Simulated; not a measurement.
# A sheet of GeSe₂ under strain

A free-standing layer, 3 atoms in a cell of 3.588 × 3.588 Å at 120° (1T type), 3.04 Å between its outer nuclei, built from a prototype, its stability not tested in these runs. The program: PBE+D3(BJ), PAW, 420 eV, 12×12×1 mesh. It is strained by x per cent equally along both axes, atoms relaxed; y is the tensile stress along x per length. The small cell can't ripple, as a free sheet would under compression.

| x (%) | y (N/m) |
| --- | --- |
| -4.0 | -4.60 |
| -2.0 | -2.06 |
| 0.0 | 0.00 |
| 2.0 | 1.71 |
| 4.0 | 3.12 |
| 7.0 | ? |

Task: Fit y = c1 x + c2 x² to the other rows, give the stiffness, and predict the missing row.

Result: Least squares on the rows shown. y = 0.9605 x − 0.04610 x². The stiffness C11 + C12 is 100 c1 = 96 N/m. At x = 7.0 the fit asked for gives 4.46 N/m. The run gave 4.66 N/m, so the fit is 0.20 N/m too low, 2.2 % of the span of the series, against an rms of 0.03 N/m on the fitted rows. The row lies outside the fitted range. With a term in x³ added, a fit to the same known rows predicts 4.93 N/m, which misses by about as much or more on the other side: the known rows don't fix the higher terms.

Cost: 6 runs of about 15 core-minutes in all, on Intel Xeon Processor @ 2.50GHz (Skylake/Cascade Lake) (shared hosts).